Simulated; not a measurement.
**Structures of Sc₃Cu: which is lowest?**

Plane-wave DFT with scalar-relativistic PAW potentials, cutoff 420 eV, Γ-centred meshes chosen by cell and gap, Gaussian smearing with energies taken to zero width. Every cell was relaxed (cell and atoms) in a run of its own, within the symmetry of its start. Functional: PBE.

Relaxed structures (starts from databases or built by putting these elements on another compound's sites):
A. I4/mmm, 4 atoms in the computed cell, a = 4.129 Å, c = 9.734 Å; sites (symmetry × multiplicity) Sc -4m2 × 4 + 4/mmm × 2, Cu 4/mmm × 2; start: built
B. P6/mmm, 4 atoms in the computed cell, a = 4.918 Å, c = 4.747 Å; sites (symmetry × multiplicity) Sc -6m2 × 2 + 6/mmm × 1, Cu 6/mmm × 1; start: built

Question: Rank them by energy. Could pressure change the order?

Answer:
```tsv
structure	group	E − E(lowest) (meV/atom)	V (Å³/atom)	gap on mesh (eV)
A	I4/mmm	0.0	20.75	0.00
B	P6/mmm	288	24.86	0.00
```

A is lowest, 288 meV/atom under B. The lowest is also the densest of these, so pressure wouldn't bring one of the others in at first order. Other structures may lie lower than all of these, and vibrations aren't counted.

Run times: of two timed runs behind this (PBE cell relaxation; inputs of 4 atoms), the shorter took 81 s of wall time and the longer 5.8 min, on one thread of Intel Xeon Platinum 8259CL (Skylake/Cascade Lake) or Intel Xeon Platinum 8488C (Sapphire Rapids). The hosts were shared with other jobs. The program was a development build.
